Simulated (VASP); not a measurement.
A run of VASP 6.6.1:

Contents of INCAR:

```
ALGO     = Normal         # electronic algorithm
EDIFF    = 1E-7           # SCF threshold, eV
EDIFFG   = -0.005         # ionic threshold
ENCUT    = 520            # plane-wave cutoff, eV
GGA      = PE             # functional
IBRION   = 2              # ionic algorithm
ISIF     = 3              # what is computed and relaxed
ISMEAR   = 0              # smearing method
KPAR     = 8            
LASPH    = T              # aspherical terms in the spheres
LCHARG   = F              # write CHGCAR
LREAL    = F              # projectors in reciprocal space
LWAVE    = F              # write WAVECAR
NELM     = 120            # most SCF steps
NSW      = 60             # ionic steps
POTIM    = 0.3            # step
PREC     = Accurate       # precision mode
SIGMA    = 0.03           # smearing width, eV
```

File KPOINTS:

```
k-points
0
Gamma
  10 10 4
```

POSCAR

```
AlGaN2                                  
1.0
    3.1720417251      0.0000000000      0.0000000000
   -1.5860208625      2.7470687189     -0.0000000000
    0.0000000000      0.0000000000     10.2761886195
  Al              Ga              N             
     2     2     4
Direct
     0.0000000000000000    0.0000000000000000    0.2465264517991438
     0.6666666699999979    0.3333333300000021    0.0036019833924207
     0.6666666699999979    0.3333333300000021    0.4972975392566505
     0.0000000000000000    0.0000000000000000    0.7540549495413525
     0.6666666699999979    0.3333333300000021    0.1893710234565891
     0.0000000000000000    0.0000000000000000    0.4322336434651342
     0.6666666699999979    0.3333333300000021    0.6898099549685541
     0.0000000000000000    0.0000000000000000    0.9473144841201584
```

Potentials or basis: VASP PAW PBE potentials, release 64 (Al, Ga_d, N).

Launch:

```console
$ cat potpaw_PBE.64/Al/POTCAR potpaw_PBE.64/Ga_d/POTCAR potpaw_PBE.64/N/POTCAR > POTCAR
$ mpirun -np 8 vasp_std > vasp.out
```

Hardware: 8 MPI ranks on Intel(R) Xeon(R) Platinum 8488C (Sapphire Rapids), on a shared host.

Problem. How long does it take, and how much memory?

Solution. Run time: 90 s on 8 MPI ranks on Intel(R) Xeon(R) Platinum 8488C (Sapphire Rapids), with other jobs on the host, peak memory 0.32 GiB a rank. Counts: scf iterations 44, k points 50, ion steps 7.
